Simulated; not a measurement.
## AsF3, single run

The input file (plane waves):

```yaml
crystal:
  lattice:
    - [5.220216, 0.0, 0.0]
    - [-2.610108, 4.520841, 0.0]
    - [-2.610108, 1.506947, 4.681346]
  atoms:
    - { symbol: ASx, position: [0.0, 0.0, 0.0] }
    - { symbol: As, position: [0.5, 0.5, 0.5] }
    - { symbol: F, position: [0.8523, 0.3523, 0.75] }
    - { symbol: F, position: [0.6477, 0.75, 0.75] }
    - { symbol: F, position: [0.25, 0.1477, 0.75] }
    - { symbol: F, position: [0.1477, 0.6477, 0.25] }
    - { symbol: F, position: [0.3523, 0.25, 0.25] }
    - { symbol: F, position: [0.75, 0.8523, 0.25] }
  symmetry: { tolerance: 0.0003 }
kpoints:
  mp_grid: { grid: [4, 4, 4], shift: [0, 0, 0] }
magnetization:
  spin_polarized: false
scf:
  occupations: { method: fermi_dirac }
  max_iter: 75
hamiltonian:
  pseudopotentials: { kind: paw }
  xc: pbesol
basis:
  ecutwfc: 420
output:
  forces: true
  stress: true
  eigenvalues: true
```

Launch command:

```bash
dft run input.yaml --threads 1 --pin off --max-ram 2560MiB --backend cpu --events-out ev --progress --plain --runs-dir out
```

Origin of the cell: a known structure type with other elements, at an estimated volume, so it need not be a known compound.

Output:

```
Error: YAML parse error: error: line 7 column 17: `ASx` is not an element symbol (H … Og, case-exact)
 --> <input>:7:17
  |
5 |     - [-2.610108, 1.506947, 4.681346]
6 |   atoms:
7 |     - { symbol: ASx, position: [0.0, 0.0, 0.0] }
  |                 ^ `ASx` is not an element symbol (H … Og, case-exact)
8 |     - { symbol: As, position: [0.5, 0.5, 0.5] }
9 |     - { symbol: F, position: [0.8523, 0.3523, 0.75] }
  |
```

Q: What is wrong with this input?

A: It holds an unknown element: `crystal.atoms[0].symbol` typed as ASx. The input was rejected before any iteration.

The run behind this (8 atoms in its input) lasted 0.01 s of wall time on one thread of Intel Xeon 6975P-C (Granite Rapids). The host was shared, so the time is rough. The program was a development build.
